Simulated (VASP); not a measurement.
A run of VASP 6.6.1 is set up as follows.

INCAR

```
PREC = Accurate
ENCUT = 520
EDIFF = 1E-6
ISMEAR = -1
SIGMA = 0.02
LREAL = F
LASPH = T
NELM = 100
ALGO = Fast
ISIF = 2
LWAVE = F
LCHARG = F
GGA = PE
NBANDS = 24
```

Contents of KPOINTS:

```
Automatic mesh
0
Gamma
  6 6 4
```

Contents of POSCAR:

```
CsI
1.0
    6.6352541362      0.1745071838      0.0000000000
   -3.1664994138      5.6590450506      0.0000000000
    0.0000000000      0.0000000000      7.7314368001
Cs I
2 2
Direct
    0.3259252118      0.6672065701      0.2500000000
    0.6740747882      0.3327934299      0.7500000000
    0.6733793002      0.3329416662      0.2500000000
    0.3266206998      0.6670583338      0.7500000000
```

Potentials or basis: VASP PAW PBE potentials, release 64 (Cs_sv, I).

Launch:

```console
$ cat potpaw_PBE.64/Cs_sv/POTCAR potpaw_PBE.64/I/POTCAR > POTCAR
$ mpirun -np 1 vasp_std > vasp.out
```

(1) What does it give for the band gap on the k mesh?

(2) Estimate the pressure.

Results:

(1) 3.73 eV, direct.

(2) 0.1 GPa.

Caveat: spin-orbit coupling is left out, which moves the levels of the heavy elements.

Timing: the PBE single point behind this (4 atoms in its input) took 4.2 min of wall time on one MPI rank of Intel Xeon 6975P-C (Granite Rapids). The host was shared, so the time is rough.
